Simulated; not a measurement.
input.yaml

```yaml
crystal:
  lattice:
    - [3.0748923567, 0.0, 0.0]
    - [-1.5374461784, 2.6629348948, 0.0]
    - [0.0, 0.0, 5.0160043562]
  atoms:
    - { symbol: Li, position: [0.3333333333, 0.6666666667, 0.25] }
    - { symbol: Li, position: [0.6666666667, 0.3333333333, 0.75] }
hamiltonian:
  xc: lda
  pseudopotentials:
    kind: paw
    paw:
      Li: "pseudopotentials/Li.paw"
basis:
  ecutwfc: 420
  fft_grid_basis: typed
kpoints:
  mp_grid: { grid: [14, 14, 7], shift: [0, 0, 0] }
magnetization:
  spin_polarized: false
scf:
  occupations: { method: fermi_dirac, width: 0.1 }
  lower_state_search: "off"
output:
  stress: true
```

Output

```
Warning: the record states the generating functional pbe (its physics header spells it `PBE`), which answers neither for hamiltonian.xc's functional nor for the lda family's — results may be inconsistent (PPs are generated against a specific XC)
Engine: dft, x86_64-unknown-linux-gnu
Pseudopotentials: kind: paw
Pseudopotential: Li, paw, valence charge 3, recommended cutoff 420 eV (normal) 
Functional definition: SPW92
  exchange = slater_x
  correlation = pw_c
Crystal: 2 atoms, lattice volume = 41.072 Å³
Basis set: ecut = 420 eV, 785 PW (Γ)
Bands: 7, of which v1, the nominal top of the filled ones, is band 3 counted from 1 (2 counted from 0)
Symmetry: 24 space group operations
Space group: P63/mmc (ITA 194), of the structure as read, at distance tolerance 3.5e-5 Å
k-points: 96 of 1372
Non-local potential: Li, projectors of the file, l = 0: 3, l = 1: 2, l = 2: 1
PAW form: soft (Blöchl's): semilocal exchange-correlation on the pseudo side does not see the compensation charge
PAW one-centre angular grid: Li, 110 points (default); XC on 64 Gauss nodes
Initial density: superposition of atomic densities (neutral atoms: chi_scale 0, normalization atom), corrected by the library's trained network
Initial wavefunctions: pseudopotential atomic-orbital guess
Functional: x = slater, c = lda
SCF iter   1: F=—  HF=-403.299848 eV  |F-HF|=—  |Δ(HF+E_count)|=         —  Δρ=4.41e-3  dr2=2.17e-3  ethr=1.77e-3  ⟨swp⟩=3.6  Hψ=4517  notcnv=0
SCF iter   2: F=—  HF=-403.292361 eV  |F-HF|=—  |Δ(HF+E_count)|=   7.49e-3  Δρ=1.96e-3  dr2=4.44e-4  ethr=3.61e-5  ⟨swp⟩=2.3  Hψ=1733  notcnv=0
SCF iter   3: F=—  HF=-403.291021 eV  |F-HF|=—  |Δ(HF+E_count)|=   1.34e-3  Δρ=1.32e-4  dr2=2.93e-6  ethr=7.39e-6  ⟨swp⟩=2.0  Hψ=965  notcnv=0
SCF iter   4: F=—  HF=-403.291025 eV  |F-HF|=—  |Δ(HF+E_count)|=   3.96e-6  Δρ=5.70e-6  dr2=9.41e-9  ethr=4.89e-8  ⟨swp⟩=1.8  Hψ=781  notcnv=0
iter 5 did not close the SCF: its close was put off for the readings that it lacked (scf_convergence_deferred on its scf_iter line)
SCF iter   5: F=-403.291025 eV  HF=-403.291025 eV  |F-HF|=6.59e-12  |Δ(HF+E_count)|=   1.23e-8  Δρ=1.79e-7  dr2=1.33e-11  ethr=1.57e-10  ⟨swp⟩=1.9  Hψ=799  notcnv=0
SCF iter   6: F=-403.291025 eV  HF=-403.291025 eV  |F-HF|=0.00e0  |Δ(HF+E_count)|=  3.07e-12  Δρ=6.73e-9  dr2=1.68e-14  ethr=1.00e-12  ⟨swp⟩=1.0  Hψ=1720  notcnv=0
SCF 1 converged in 6 iterations: F = -403.291025 eV  dr2 = 1.68e-14
SCF converged after 6 iterations
Free energy (F): -403.291025 eV
Harris-Foulkes:  -403.291025 eV  (|F-HF|=0.00e0)
Internal energy: -403.261836 eV  (E = F + TS)
E sigma→0 (E₀):  -403.276430 eV
Entropy (-TS):   -0.029189 eV (-14.595 meV/atom)
Fermi energy:    0.858689 eV
--- Per-component energies (eV) ---
  E_band       = -179.962270
  E_kinetic    = 42.233838
  E_local      = -264.358322  (includes V_loc(G=0)·N_el)
  E_nonlocal   = -66.194043
  E_hartree    = 78.276476
  E_xc         = -19.613325
  E_vxc        = -25.557575  (∫ρ·V_xc dr)
  E_paw        = -36.924792  (= ΣΔE_a)
  E_vpaw       = -22.639134  (= ΣTr[D̂ρ^β])
  E_aug_tail   = 0.000014  (compensation charges beyond the density's cutoff)
  E_ewald      = -136.681682
  E_smearing   = -0.029189  (= −TS)
  E_closure    = 0.000000  (closes the sum)
  Σ components = -403.291025   (vs F -403.291025, Δ=0.00e0)
--- Stress (GPa, compression-positive) ---
       -1.054108       0.000000      -0.000000
        0.000000      -1.054108       0.000000
       -0.000000       0.000000      -1.004525
  P = ⅓ Tr σ = -1.0376 GPa (-10.376 kbar)
```

Timing: the run behind this (2 atoms in its input) took 0.52 s of wall time on 2 threads of Intel Xeon 6975P-C (Granite Rapids). The host was shared, so the time is rough. The program was a development build.
